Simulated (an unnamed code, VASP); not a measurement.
**Ni5O (O/Ni(110)): VASP beside the unnamed code**

One calculation is typed for both programs; each brings its own data sets. How far apart do they land? Of the first pair: The structure shown is the start of the unnamed-code relaxation below; VASP solves that cell, so the two are compared at the walk's first step.

Calculated with the unnamed code; plane waves, with VASP 6.6.1 beside it; PBE.

**1. The starting structure**

The cell holds 6 atoms: 5 Ni and 1 O. Its edges and angles: a = 3.520 Å, b = 2.489 Å, c = 23.361 Å, α = 90.0°, β = 90.0°, γ = 90.0°. Vacuum lies along c.

**2. The unnamed code: relaxation, PBE**

The unnamed code runs on its default PAW (the set named soft_2) files.

The two programs are compared at the cell with which this relaxation starts, whose forces are those of its first step.

input.yaml reads:

```yaml
crystal:
  lattice:
    - [3.52, 0.0, 0.0]
    - [0.0, 2.4890158698, 0.0]
    - [0.0, 0.0, 23.3614697668]
  atoms:
    - { symbol: Ni, position: [0.0, 0.0, 0.3852497334], spin: 0.8 }
    - { symbol: Ni, position: [0.5, 0.5, 0.43852155], spin: 0.69 }
    - { symbol: Ni, position: [0.0, 0.0, 0.4904099325], spin: 0.72 }
    - { symbol: Ni, position: [0.5, 0.5, 0.5465702052], spin: 0.69 }
    - { symbol: Ni, position: [0.0, 0.0, 0.5933475036], spin: 0.8 }
    - { symbol: O, position: [0.5, 0.5, 0.6147502666] }
magnetization:
  spin_polarized: true
kpoints:
  mp_grid: { grid: [9, 12, 1] }
hamiltonian:
  xc: pbe
scf:
  occupations: { method: fermi_dirac, width: 0.1 }
  convergence: { dr2_threshold: 1.0e-08 }
efield:
  axis: 3
  dipole_correction: true
  ramp_position: 0.97
  ramp_width: 0.06
relax:
  f_tol: 0.02
  max_steps: 60
  constraints: [{ sites: [0, 1] }]
output:
  bader: true
  write_potential: true
  write_density: true
  volumetric_format: npy
```

The run is started by

```sh
dft run input.yaml --threads 4 --pin off --max-ram 12288MiB --backend cpu --events-out ev --progress --plain --runs-dir out
```

Numbers of over 12 decimals in the logs are rounded to 6 here.

What it wrote:

```text
Engine: dft, aarch64-unknown-linux-gnu
Pseudopotentials: kind: paw
Pseudopotential: Ni, paw, valence charge 18, recommended cutoff 420 eV (normal), Ni.paw
Pseudopotential: O, paw, valence charge 6, recommended cutoff 420 eV (normal), O.paw
Functional definition: PBE
  parameter kappa = 0.804
  parameter beta = 0.066725
  exchange = pbe_x(kappa = kappa, mu = beta*pi^2/3)
  correlation = pbe_c(beta = beta)
Crystal: 6 atoms, lattice volume = 204.678 Å³
Basis set: ecut = 420 eV, 4001 PW (Γ), exchange–correlation on 48×36×320 points (8 copies of the dense FFT grid, shifted against one another)
Bands: 60, of which v1, the nominal top of the filled ones, is band 48 counted from 1 (47 counted from 0)
Symmetry: 4 space group operations
k-points: 35 of 108
Non-local potential: Ni, projectors of the file, l = 0: 3, l = 1: 2, l = 2: 3, l = 3: 1
Non-local potential: O, projectors of the file, l = 0: 2, l = 1: 2, l = 2: 1
PAW form: soft (Blöchl's): semilocal exchange-correlation on the pseudo side does not see the compensation charge
PAW one-centre angular grid: Ni, 590 points (default); XC on 64 Gauss nodes
PAW one-centre angular grid: O, 110 points (default); XC on 64 Gauss nodes
Initial density: superposition of atomic densities (neutral atoms: chi_scale 0, normalization atom)
Starting moments: Σ|m| = 3.7 μB on 5 of 6 sites
Initial wavefunctions: pseudopotential atomic-orbital guess
Functional: x = pbe(κ = 0.804, μ = 0.219515), c = pbe(β = 0.066725)
SCF iter   1: F=—  HF=-29757.871107 eV  |F-HF|=—  |Δ(HF+E_count)|=         —  Δρ=3.93e-2 (↑3.37e-2 ↓3.93e-2)  dr2=9.08e0  dr2_m=4.26e-1  M=4.082 μB ∫|m|=4.224 μB  β_m=1.00  ethr=3.10e-3  p=0.000 e·Å  D=1.80e-6 V/Å  ΔV_dip=-0.00 eV  dr2_dipole=3.10e-1  V_vac-E_F(+/−)=7.04/7.04 eV  ⟨swp⟩=10.4  Hψ=21478  notcnv=0  defer=92
Mixer restart at iter 1: flushing history
efield: sawtooth ramp at fractional position 0.9700 (set: `efield.ramp_position`, or a place that a band, a saddle search or an elastic batch's reference lends), width 0.0600; the density the first Hamiltonian is built on has a dipole p = 0.000 e·Å; the dipole correction subtracts the counter field D = 1.80e-6 V/Å, which shifts the + side's vacuum level by -0.00 eV against the − side's; the planar-averaged density in the ramp window peaks in size at 5.3e-6 e/Å³
preconditioner: auto → LDOS  [metal: Δε(μ)=0.006 eV  Ē_g=8.112 eV  σ=0.100 eV  W_gap=0.01  n_scr=38 (ndim 8)  ℏωp=19.4 eV  f_vac=0.647  D(μ)=10.54/eV (n_scr^D=86)]
spin=Collinear: LDOS preconditioning applied to the charge; magnetization (m = ρ↑ − ρ↓) channel mixes plain (no charge-response kernel on spin).
SCF iter   2: F=—  HF=-29758.229026 eV  |F-HF|=—  |Δ(HF+E_count)|=   3.58e-1  Δρ=2.21e-2 (↑2.21e-2 ↓2.01e-2)  dr2=4.26e0  dr2_m=1.22e-2  M=4.087 μB ∫|m|=4.365 μB  β_m=0.35  ethr=3.10e-3  p=0.019 e·Å  D=1.67e-2 V/Å  ΔV_dip=-0.39 eV  dr2_dipole=4.46e-1  V_vac-E_F(+/−)=5.68/6.07 eV  ⟨swp⟩=2.7  Hψ=7474  notcnv=0  defer=157
density mixer auto → msr1: a metal under ldos (density of states about μ 3.58 of a free-electron gas's, 38 screened modes)
SCF iter   3: F=—  HF=-29760.405008 eV  |F-HF|=—  |Δ(HF+E_count)|=    2.18e0  Δρ=1.50e-2 (↑1.50e-2 ↓1.21e-2)  dr2=2.45e0  dr2_m=1.57e-2  M=4.101 μB ∫|m|=4.435 μB  β_m=0.40  ethr=3.10e-3  p=0.016 e·Å  D=1.38e-2 V/Å  ΔV_dip=-0.32 eV  dr2_dipole=3.81e-1  V_vac-E_F(+/−)=5.05/5.37 eV  ⟨swp⟩=3.4  Hψ=6739  notcnv=0  defer=159
SCF iter   4: F=—  HF=-29761.446179 eV  |F-HF|=—  |Δ(HF+E_count)|=    1.04e0  Δρ=9.28e-3 (↑9.28e-3 ↓7.79e-3)  dr2=1.20e0  dr2_m=4.56e-2  M=4.007 μB ∫|m|=4.392 μB  β_m=0.65  ethr=2.56e-3  p=-0.001 e·Å  D=-9.63e-4 V/Å  ΔV_dip=0.02 eV  dr2_dipole=2.49e-1  V_vac-E_F(+/−)=4.95/4.93 eV  ⟨swp⟩=2.4  Hψ=5249  notcnv=0  defer=148
SCF iter   5: F=—  HF=-29761.841436 eV  |F-HF|=—  |Δ(HF+E_count)|=   3.95e-1  Δρ=7.04e-3 (↑6.45e-3 ↓7.04e-3)  dr2=2.88e-1  dr2_m=3.86e-2  M=3.664 μB ∫|m|=4.066 μB  β_m=0.67  ethr=1.25e-3  p=-0.039 e·Å  D=-3.42e-2 V/Å  ΔV_dip=0.80 eV  dr2_dipole=4.08e-2  V_vac-E_F(+/−)=5.34/4.54 eV  ⟨swp⟩=3.0  Hψ=6704  notcnv=0  defer=166
SCF iter   6: F=—  HF=-29761.861987 eV  |F-HF|=—  |Δ(HF+E_count)|=         —  Δρ=1.13e-2 (↑7.69e-3 ↓1.13e-2)  dr2=4.46e-2  dr2_m=1.59e-1  M=3.282 μB ∫|m|=3.659 μB  β_m=0.67  ethr=3.00e-4  p=-0.033 e·Å  D=-2.93e-2 V/Å  ΔV_dip=0.68 eV  dr2_dipole=1.04e-3  V_vac-E_F(+/−)=5.33/4.64 eV  ⟨swp⟩=2.4  Hψ=6919  notcnv=0  defer=184
SCF iter   7: F=—  HF=-29761.855907 eV  |F-HF|=—  |Δ(HF+E_count)|=   6.08e-3  Δρ=8.29e-3 (↑3.57e-3 ↓8.29e-3)  dr2=8.69e-2  dr2_m=4.58e-2  M=3.175 μB ∫|m|=3.520 μB  β_m=0.83  ethr=4.64e-5  p=-0.034 e·Å  D=-3.03e-2 V/Å  ΔV_dip=0.71 eV  dr2_dipole=1.27e-4  V_vac-E_F(+/−)=5.27/4.56 eV  ⟨swp⟩=2.3  Hψ=7465  notcnv=0  defer=184
[...]
SCF iter  11: F=—  HF=-29762.518336 eV  |F-HF|=—  |Δ(HF+E_count)|=   2.85e-9  Δρ=8.51e-7 (↑8.51e-7 ↓4.38e-7)  dr2=1.63e-9  dr2_m=6.54e-10  M=3.915 μB ∫|m|=4.309 μB  β_m=0.84  ethr=5.08e-12  p=-0.039 e·Å  D=-3.48e-2 V/Å  ΔV_dip=0.81 eV  dr2_dipole=3.35e-10  V_vac-E_F(+/−)=5.31/4.50 eV  ⟨swp⟩=2.0  Hψ=6023  notcnv=0  defer=190
SCF iter  12: F=—  HF=-29762.518336 eV  |F-HF|=—  |Δ(HF+E_count)|=  7.53e-10  Δρ=5.49e-7 (↑5.11e-7 ↓5.49e-7)  dr2=5.42e-10  dr2_m=4.06e-10  M=3.915 μB ∫|m|=4.309 μB  β_m=0.92  ethr=1.69e-12  p=-0.039 e·Å  D=-3.48e-2 V/Å  ΔV_dip=0.81 eV  dr2_dipole=7.14e-11  V_vac-E_F(+/−)=5.31/4.50 eV  ⟨swp⟩=1.6  Hψ=4691  notcnv=0  defer=190
SCF iter  13: F=-29762.518336 eV  HF=-29762.518336 eV  |F-HF|=9.65e-9  |Δ(HF+E_count)|=   4.60e-9  Δρ=1.14e-6 (↑2.87e-7 ↓1.14e-6)  dr2=8.76e-9  dr2_m=4.40e-10  M=3.915 μB ∫|m|=4.309 μB  ethr=1.00e-12  p=-0.039 e·Å  D=-3.48e-2 V/Å  ΔV_dip=0.81 eV  dr2_dipole=1.67e-9  V_vac-E_F(+/−)=5.31/4.50 eV  ⟨swp⟩=5.8  Hψ=26012  notcnv=0
SCF 6 converged in 13 iterations: F = -29762.518336 eV  dr2 = 8.76e-9
relax step   6: F+E_penalty+E_count = -29762.51833643 eV  Δ(F+E_penalty+E_count) = -6.971e-4 eV  max|allowed force component| = 5.472e-3 eV/Å  Δτ_max = 0.0151 Å  (13 SCF iters, accepted)
NSCF: frozen V_eff on 35 k-points
the band table was solved once a step of the walk had ended and its energy, with any forces and stress, was formed, with the checks that follow a solve (22181 applications of the Hamiltonian). They found nothing against the state; the energy, forces and stress were not computed again (output.eigenvalues in the input reference)
WARN: The output density's exchange-correlation potential varies sharply where the density is thin. Do not read a vacuum level from v_tot or v_xc, or from such a field of the output density. On a cell that repeats whose density bears no net charge and no dipole along the vacuum's axis use v_es (v_loc + v_h of the components); under efield.dipole_correction with no amplitude use v_es + v_field, which holds any externa [...]
SCF converged after 13 iterations
Magnetization: 3.9151 μB (49.9576 up, 46.0424 down)
Absolute magnetization: 4.3122 μB (∫|ρ↑−ρ↓|, with the PAW one-centre terms)
Spin contamination: 0.0423 ħ² per cell (⟨S²⟩ above its minimum at these occupations)
Per-site moments (μB) at R_I (Å): [(0.817168, 1.010684), (0.651635, 1.014407), (0.769522, 1.010684), (0.693377, 0.754736), (0.832983, 0.899637), (0.223129, 0.754736)]
Free energy (F): -29762.518336 eV
Harris-Foulkes:  -29762.518336 eV  (|F-HF|=9.65e-9)
Internal energy: -29762.202261 eV  (E = F + TS)
E sigma→0 (E₀):  -29762.360299 eV
Entropy (-TS):   -0.316075 eV (-52.679 meV/atom)
Fermi energy:    1.728874 eV
Dipole field:    D = -0.034776 V/Å  (p = -0.039336 e·Å, saw-weighted, corrected)
Work function:   Φ+ = 5.3140 eV   Φ− = 4.5016 eV
Levels:          The Fermi level and band energies are counted from a zero that moves with the ramp; work functions are not
--- Per-component energies (eV) ---
  E_band       = -2934.492832
  E_kinetic    = 1577.329321
  E_local      = -206884.816000  (includes V_loc(G=0)·N_el)
  E_nonlocal   = 3241.404875
  E_hartree    = 101221.572089
  E_xc         = -491.276281
  E_vxc        = -632.044796  (∫ρ·V_xc dr)
  E_paw        = -8316.405618  (= ΣΔE_a)
  E_vpaw       = -2679.618267  (= ΣTr[D̂ρ^β])
  E_aug_tail   = 0.004870  (compensation charges beyond the density's cutoff)
  E_efield     = 0.000684  (sawtooth field / dipole correction)
  E_vefield    = 0.093420  (∫n·V_field dr)
  E_ewald      = 79889.983799
  E_smearing   = -0.316075  (= −TS)
  E_closure    = -0.000000  (closes the sum)
  Σ components = -29762.518336   (vs F -29762.518336, Δ=0.00e0)
--- Forces (eV/Å), atoms counted from 1 ---
  atom   1  Ni     0.00000000     0.00000000     0.53581972
  atom   2  Ni     0.00000000     0.00000000    -0.54078147
  atom   3  Ni     0.00000000     0.00000000     0.00090387
  atom   4  Ni     0.00000000     0.00000000    -0.00099958
  atom   5  Ni     0.00000000     0.00000000    -0.00045061
  atom   6  O      0.00000000     0.00000000     0.00547220
  max |Σ_I F_I| component: 3.59e-5 eV/Å
--- Band table (eV; the first three rows and the last of 70) ---
  k-point 0 ↑: bands = [... 44 lower, 0.4691, 0.7789, 0.8920, 1.0588, 1.0799, 1.1627, 1.3112, 2.8528, ... 8 higher]
  k-point 1 ↑: bands = [... 44 lower, 0.5261, 0.8303, 0.8384, 0.9793, 1.0513, 1.2236, 1.2616, 3.0289, ... 8 higher]
  k-point 2 ↑: bands = [... 44 lower, 0.6014, 0.7817, 0.8272, 0.8772, 1.0881, 1.2925, 1.3654, 3.3942, ... 8 higher]
  k-point 34 ↓: bands = [... 44 lower, 1.7029, 1.8712, 1.9606, 2.0794, 2.5434, 3.4891, 3.7074, 6.6195, ... 8 higher]
--- Relaxed structure (6 steps of the walk, 6 accepted, 0 SCFs on fresh bases) ---
  F+E_penalty+E_count = -29762.51833643 eV   max|allowed force component| = 5.472e-3 eV/Å
  atoms:
    - { symbol: Ni, position: [0.0, 0.0, 0.3852497334] }
    - { symbol: Ni, position: [0.5, 0.5, 0.43852155] }
    - { symbol: Ni, position: [0.0, 0.0, 0.490129] }
    - { symbol: Ni, position: [0.5, 0.5, 0.543788] }
    - { symbol: Ni, position: [0.0, 0.0, 0.607904] }
    - { symbol: O, position: [0.5, 0.5, 0.622107] }
--- Bader charges: 6 sites ---
  site symbol  charge [e]  shift [e]    m [muB]
     0     Ni      0.0102     0.0002     0.8207
     1     Ni     -0.0353     0.0001     0.6094
     2     Ni      0.0292     0.0002     0.7292
     3     Ni      0.2245     0.0033     0.6827
     4     Ni      0.6755     0.0003     0.8283
     5      O     -0.9041     0.0029     0.2448
  estimated error of the sums over rays = 5.7e-4 e
```

Elapsed: 3.7 min, on 4 threads of Arm Neoverse V1, shared host; peak memory 0.95 GiB.

The column dr2 measures how far the density is from self-consistency, as an energy; F and HF (Harris–Foulkes) agree once it is small.

[end of part 1 of 2]

[Lines on the potential files, build, host, timing and source positions are cut from VASP's logs without a mark.]

[Logs are printed without paths, hosts, clocks, repeated set-up lines and the standing remarks that a program may print on its own settings, such as how far it seeks lower states.]

[Hosts, paths, dates, database ids (printed as entryN), source tags and the programs' standing remarks are cut or masked in the printed files.]

[VASP runs that did not converge can be left out without a line of their own.]
